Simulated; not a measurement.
This log comes from an electronic-structure code, run on Al3InSb4, ordered on the zincblende lattice (R3m) with 8 atoms a cell. It starts from a guessed cell.

The cell given to it:
```
CELL_PARAMETERS angstrom
2.13655 1.23354 13.95587
-2.13655 1.23354 13.95587
0.00000 -2.46707 13.95587
ATOMIC_POSITIONS crystal
Al 0.00000 0.00000 0.00000
Al 0.25000 0.25000 0.25000
Al 0.50000 0.50000 0.50000
In 0.75000 0.75000 0.75000
Sb 0.31250 0.31250 0.31250
Sb 0.56250 0.56250 0.56250
Sb 0.81250 0.81250 0.81250
Sb 0.06250 0.06250 0.06250
```

What the program printed (shortened):
```
Crystal: 8 atoms, lattice volume = 220.685 Å³
Basis set: ecut = 420 eV, 4289 PW (Γ), FFT grids on a1−a2, a2, −a2+a3
Bands: 50, of which v1, the nominal top of the filled ones, is band 41 counted from 1 (40 counted from 0)
Symmetry: 6 space group operations
Space group: R3m (ITA 160)
k-points: 32 of 216 (time reversal used)
preconditioner: auto → Resta (q_TF=auto, 2.313 Å⁻¹)  ε∞=3.5  [insulator: Δε(μ)=1.014 eV  σ=0.020 eV  ℏωp=16.2 eV]
SCF 1 converged in 8 iterations: F = -33148.482877 eV  dr2 = 4.53e-8
relax step 1: F+E_penalty+E_count = -33148.48287721 eV  max|allowed force component| = 1.405e0 eV/Å  Δτ_max = 0.0000 Å  P = +9.042 GPa  Ω = 220.685 Å³
SCF 2 converged in 8 iterations: F = -33149.410300 eV  dr2 = 2.73e-7
relax step 2: F+E_penalty+E_count = -33149.41030018 eV  max|allowed force component| = 6.230e-1 eV/Å  Δτ_max = 0.1948 Å  P = -0.055 GPa  Ω = 253.240 Å³
SCF 3 converged in 7 iterations: F = -33149.443151 eV  dr2 = 2.42e-7
relax step 3: F+E_penalty+E_count = -33149.44315109 eV  max|allowed force component| = 1.351e-1 eV/Å  Δτ_max = 0.0645 Å  P = -0.117 GPa  Ω = 253.717 Å³
SCF 4 converged in 6 iterations: F = -33149.448269 eV  dr2 = 3.12e-7
relax step 4: F+E_penalty+E_count = -33149.44826940 eV  max|allowed force component| = 3.103e-2 eV/Å  Δτ_max = 0.0226 Å  P = -0.042 GPa  Ω = 253.210 Å³
SCF 5 converged in 5 iterations: F = -33149.448467 eV  dr2 = 3.75e-8
relax step 5: F+E_penalty+E_count = -33149.44846661 eV  max|allowed force component| = 3.773e-3 eV/Å  Δτ_max = 0.0040 Å  P = -0.002 GPa  Ω = 252.966 Å³
SCF 6 converged in 7 iterations: F = -33149.457184 eV  dr2 = 5.05e-11
relax step 6: F+E_penalty+E_count = -33149.45718432 eV  max|allowed force component| = 3.841e-3 eV/Å  Δτ_max = 0.0000 Å  P = +0.020 GPa  Ω = 252.966 Å³  (SCF on a basis re-selected at this cell)
Free energy (F): -33149.457184 eV
Fermi energy:    6.524887 eV
--- Per-component energies (eV) ---
  E_band       = -914.146942
  E_kinetic    = 1135.868291
  E_local      = -9765.956527
  E_nonlocal   = 1851.734722
  E_hartree    = 4367.511841
  E_xc         = -884.199667
  E_vxc        = -566.046393
  E_paw        = -23865.153029
  E_vpaw       = -2304.770654
  E_ewald      = -5989.262829
--- Forces (eV/Å), atoms counted from 1 ---
  atom   1  Al      0.00000      0.00000    -0.00019
  atom   2  Al      0.00000      0.00000    -0.00340
  atom   3  Al      0.00000      0.00000    -0.00114
  atom   4  In      0.00000      0.00000    -0.00288
  atom   5  Sb      0.00000      0.00000      0.00276
  atom   6  Sb      0.00000      0.00000      0.00220
  atom   7  Sb      0.00000      0.00000    -0.00120
  atom   8  Sb      0.00000      0.00000      0.00384
--- Stress (GPa, compression-positive) ---
        0.017626       0.000000       0.000000
        0.000000       0.017626       0.000000
        0.000000       0.000000       0.023310
  P = ⅓ Tr σ = 0.0195 GPa (0.195 kbar)
--- Relaxed structure (5 steps of the walk, 5 accepted, 1 SCFs on fresh bases) ---
  F+E_penalty+E_count = -33149.45718432 eV   max|allowed force component| = 3.841e-3 eV/Å
  cell:  # Å, volume = 252.9665 Å³
    - [2.236035, 1.290976, 14.605450]
    - [-2.236035, 1.290976, 14.605450]
    - [0.000000, -2.581951, 14.605450]
  atoms:
    - { symbol: Al, position: [0.997864, -0.002136, -0.002136] }
    - { symbol: Al, position: [0.249959, 0.249959, 0.249959] }
    - { symbol: Al, position: [0.501903, 0.501903, 0.501903] }
    - { symbol: In, position: [0.750454, 0.750454, 0.750454] }
    - { symbol: Sb, position: [0.311532, 0.311532, 0.311532] }
    - { symbol: Sb, position: [0.563512, 0.563512, 0.563512] }
    - { symbol: Sb, position: [0.815698, 0.815698, 0.815698] }
    - { symbol: Sb, position: [0.059078, 0.059078, 0.059078] }
```

**Question.** Which of these blocks stood in the input: relax, gw, phonons, dielectric, magnetization (spin_orbit)?

**Answer.** relax. The relax steps with a changing cell volume need the relax block with cell.

**Question.** Which k mesh was typed?

**Answer.** 6×6×6, Γ-centred.

**Question.** How were the bands filled?

**Answer.** With smearing of width σ = 0.02 eV (Fermi-Dirac in this run).

**Question.** Which functional?

**Answer.** PBE. Close relatives of this functional can't be ruled out from these lines alone.

Command: `dft run input.yaml --threads 4 --pin off --max-ram 6451MiB --backend cpu --events-out ev --progress --plain --runs-dir out`.

**Question.** What wall time did it need on 4 threads of Intel(R) Xeon(R) 6975P-C (Granite Rapids), on a shared host, and how much host memory at the peak?

**Answer.** About 23 s, with a peak of 0.83 GiB.

All values are calculated for a non-magnetic cell, which may be hypothetical.
